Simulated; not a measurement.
An input:

```yaml
crystal:
  lattice:
    - [2.7730227483, 0.0, 0.0]
    - [0.0, 2.7730227483, 0.0]
    - [0.0, 0.0, 2.7730227483]
  atoms:
    - { symbol: Li, position: [0.0, 0.0, 0.0] }
hamiltonian:
  xc: rpbe
  pseudopotentials:
    kind: paw
    paw:
      Li: "pseudopotentials/Li.paw"
basis:
  ecutwfc: 420
  fft_grid_basis: typed
kpoints:
  mp_grid: { grid: [19, 19, 19], shift: [0, 0, 0] }
magnetization:
  spin_polarized: false
scf:
  occupations: { method: fermi_dirac, width: 0.1 }
```

Output

```
Engine: dft, x86_64-unknown-linux-gnu
Pseudopotentials: kind: paw
Pseudopotential: Li, paw, valence charge 3, recommended cutoff 420 eV (normal) 
Functional definition: RPBE
  parameter kappa = 0.804
  parameter beta = 0.06672455060314922
  exchange = rpbe_x(kappa = kappa, mu = beta*pi^2/3)
  correlation = pbe_c(beta = beta)
Crystal: 1 atoms, lattice volume = 21.324 Å³
Basis set: ecut = 420 eV, 437 PW (Γ)
Bands: 6, of which v1, the nominal top of the filled ones, is band 2 counted from 1 (1 counted from 0)
Symmetry: 48 space group operations
Space group: Pm-3m (ITA 221), of the structure as read, at distance tolerance 2.8e-5 Å
k-points: 220 of 6859
Non-local potential: Li, projectors of the file, l = 0: 3, l = 1: 2, l = 2: 1
PAW form: soft (Blöchl's): semilocal exchange-correlation on the pseudo side does not see the compensation charge
PAW one-centre angular grid: Li, 110 points (default); XC on 64 Gauss nodes
Initial density: superposition of atomic densities (neutral atoms: chi_scale 0, normalization atom), corrected by the library's trained network
Initial wavefunctions: pseudopotential atomic-orbital guess
Functional: x = rpbe, c = pbe(β = 0.06672455060314922)
SCF iter   1: F=—  HF=-205.325904 eV  |F-HF|=—  |Δ(HF+E_count)|=         —  Δρ=1.27e-3  dr2=2.77e-4  ethr=1.77e-3  ⟨swp⟩=4.2  Hψ=10243  notcnv=0
SCF iter   2: F=—  HF=-205.325735 eV  |F-HF|=—  |Δ(HF+E_count)|=   1.70e-4  Δρ=5.93e-4  dr2=6.87e-5  ethr=9.24e-6  ⟨swp⟩=1.9  Hψ=3322  notcnv=0
SCF iter   3: F=—  HF=-205.325708 eV  |F-HF|=—  |Δ(HF+E_count)|=   2.72e-5  Δρ=4.39e-5  dr2=4.50e-7  ethr=2.29e-6  ⟨swp⟩=2.0  Hψ=1515  notcnv=0
iter 4 did not close the SCF: its close was put off for the readings that it lacked (scf_convergence_deferred on its scf_iter line)
SCF iter   4: F=-205.325708 eV  HF=-205.325708 eV  |F-HF|=6.33e-9  |Δ(HF+E_count)|=   6.75e-8  Δρ=5.14e-6  dr2=3.06e-9  ethr=1.50e-8  ⟨swp⟩=2.0  Hψ=1556  notcnv=0
iter 5 did not close the SCF: its close was put off for the readings that it lacked (scf_convergence_deferred on its scf_iter line)
SCF iter   5: F=-205.325708 eV  HF=-205.325708 eV  |F-HF|=1.70e-11  |Δ(HF+E_count)|=   5.17e-9  Δρ=5.82e-7  dr2=5.20e-11  ethr=1.02e-10  ⟨swp⟩=2.4  Hψ=1634  notcnv=0
SCF iter   6: F=-205.325708 eV  HF=-205.325708 eV  |F-HF|=5.68e-14  |Δ(HF+E_count)|=  2.50e-11  Δρ=2.51e-8  dr2=9.28e-14  ethr=1.73e-12  ⟨swp⟩=1.0  Hψ=3492  notcnv=0
SCF 1 converged in 6 iterations: F = -205.325708 eV  dr2 = 9.28e-14
SCF converged after 6 iterations
Free energy (F): -205.325708 eV
Harris-Foulkes:  -205.325708 eV  (|F-HF|=5.68e-14)
Internal energy: -205.312631 eV  (E = F + TS)
E sigma→0 (E₀):  -205.319169 eV
Entropy (-TS):   -0.013077 eV (-13.077 meV/atom)
Fermi energy:    0.897364 eV
--- Per-component energies (eV) ---
  E_band       = -92.636520
  E_kinetic    = 21.055343
  E_local      = -135.410561  (includes V_loc(G=0)·N_el)
  E_nonlocal   = -33.297408
  E_hartree    = 40.338845
  E_xc         = -10.100252
  E_vxc        = -12.898688  (∫ρ·V_xc dr)
  E_paw        = -21.598258  (= ΣΔE_a)
  E_vpaw       = -12.762892  (= ΣTr[D̂ρ^β])
  E_aug_tail   = -0.000001  (compensation charges beyond the density's cutoff)
  E_ewald      = -66.300340
  E_smearing   = -0.013077  (= −TS)
  E_closure    = 0.000000  (closes the sum)
  Σ components = -205.325708   (vs F -205.325708, Δ=0.00e0)
```

Run time: the run behind this took 0.56 s (wall time) on 2 threads of Intel Xeon 6975P-C (Granite Rapids). The host was shared, so the time is rough. The program was a development build.
